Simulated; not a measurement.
Calculated core-electron binding energies for AlH2PbO2F3

Cell: an entry of the Crystallography Open Database (COD), ions relaxed with PBE at fixed cell, repeated to a supercell; a hole's nearest image is 6.8 Å away.

Space group P-1 (No. 2); a = 5.0570, b = 6.2700, c = 6.8210 Å, α = 104.46°, β = 90.68°, γ = 107.69°.

```
site  Wyckoff  site symmetry       x       y       z
 Al1       2i              1  0.8382  0.8114  0.3270
  H5       2i              1  0.2700  0.8153  0.5298
  H9       2i              1  0.2739  0.8558  0.1433
Pb13       2i              1  0.2023  0.3136  0.1922
 O17       2i              1  0.1006  0.8622  0.5526
 O21       2i              1  0.1000  0.8960  0.1414
 F25       2i              1  0.5701  0.7917  0.1349
 F29       2i              1  0.5564  0.7390  0.4911
 F33       2i              1  0.8070  0.5075  0.2314
```

One atom of each set is listed; the run and its k-mesh use a cell of 36 atoms with edges of 8.03, 8.44, 6.75 Å.

Computed with an electronic-structure code: DFT, PBE, plane waves and PAW, scalar-relativistic, 420 eV cutoff, Γ-centred 3×3×3 k-points, fixed occupations.

Each value is a total-energy difference between the cell with one core hole and the ground state (ΔSCF), counted from the top of the valence band. The cell with the hole is spin-polarised, as the shell with the hole is left with one unpaired spin. The periodic images are corrected with the calculated ε∞ = 2.88, 2.99, 3.04.

Ground-state potentials at the O nuclei, against atom 21:

| atom | first shell | ΔV (V) |
| --- | --- | --- |
| 21 | 1 H at 0.99 Å, 1 Al at 1.89 Å, angle 119°; also 2 Pb at 2.44–2.54 Å | 0.00 |
| 17 | 1 H at 0.99 Å, 2 Al at 1.92–1.93 Å; also 1 Pb at 2.57 Å | 0.29 |

(1) The potential gives the initial-state shift. What are the full O 1s shifts against atom 21, with the screening of the hole?

Shifts between sites are good to a few tenths of an eV; absolute PBE values can be off by an eV or more. Multiplets, satellites and widths aren't calculated.

Answers

(1) atom 17: 0.63 eV (final-state part 0.34 eV).

Run time: the run behind this (36 atoms in its input) took 4 min (wall time) on 4 threads of Intel Xeon 6975P-C (Granite Rapids), with a peak memory of 2.2 GiB. Launch command: `dft run input.yaml --threads 4 --pin off --max-ram 8192MiB --backend cpu --events-out ev --progress --plain --runs-dir out`. The host was shared, so the time is rough. The program was a development build.
